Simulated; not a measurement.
**A strain series on GaP (wurtzite): uniaxial along z, other directions held**

GaP in the wurtzite structure, relaxed with r2SCAN in a PAW code, then strained (uniaxial along z, other directions held; changes of length per length, axes as in the cell below) with the atoms relaxed again within the symmetry that is left. Space group P6_3mc (No. 186), hexagonal; conventional cell a = 3.842 Å, c = 6.337 Å, 20.25 Å³ an atom. Ga is surrounded by 4 P at 2.36–2.37 Å; P is surrounded by 4 Ga at 2.36–2.37 Å. These are computed values for a spin-unpolarised cell that may be hypothetical; none is a measurement.

```yaml
crystal:
  lattice:
    - [3.84211, 0.00000, 0.00000]
    - [-1.92106, 3.32737, 0.00000]
    - [0.00000, 0.00000, 6.33699]
  atoms:
    - { symbol: Ga, position: [0.33333, 0.66667, 0.00059] }
    - { symbol: Ga, position: [0.66667, 0.33333, 0.50059] }
    - { symbol: P, position: [0.33333, 0.66667, 0.37441] }
    - { symbol: P, position: [0.66667, 0.33333, 0.87441] }
```

Gaps are the least over each mesh (PBE 12×12×4, r2SCAN 12×12×4, HSE06 6×6×4 when unstrained) and the special points, which keep their unstrained names; stress is the change from the unstrained cell, compression positive.

```csv
strain (%),"gap, PBE (eV)","gap, r2SCAN (eV)","gap, HSE06 (eV)","edges, HSE06","stress along the strain, r2SCAN (GPa)","energy rise, r2SCAN (meV/atom)"
-2.5,1.190,1.551,1.987,Γ,+5.33,8.2
0.0,1.371,1.740,2.175,Γ,0.00,0.0
+2.17,1.510,1.810,2.292,"Γ → (0, 1/3, 1/4)",-4.08,5.7
```

Task: Estimate the row for a strain of +3.62 %.

Result:
```csv
strain (%),"gap, PBE (eV)","gap, r2SCAN (eV)","gap, HSE06 (eV)","edges, HSE06","stress along the strain, r2SCAN (GPa)","energy rise, r2SCAN (meV/atom)"
+3.62,1.321,1.754,2.223,Γ,-6.53,15.5
```

Between zero and the nearest strains the slope of the HSE06 gap against strain is +0.075 eV per percent for negative and +0.054 for positive strain.

The meshes of the hybrids are coarse, so their gaps aren't converged to the digits shown.

Wall times with 4 atoms in the input: PBE single point (4 runs), 3.5 to 7 s each; r2SCAN single point (4 runs), 7.5 to 13 s each; HSE06 single point (4 runs), 71 s to 2.7 min each. They ran on 2 to 4 threads of Intel Xeon Platinum 8375C (Ice Lake), where recorded. Launch command of the longest: `dft run input.yaml --threads 2 --pin off --max-ram 2211MiB --backend cpu --events-out ev --progress --plain --runs-dir out`. The times give a sense of scale, and aren't a controlled comparison. Some hosts were shared, and the program was a development build.
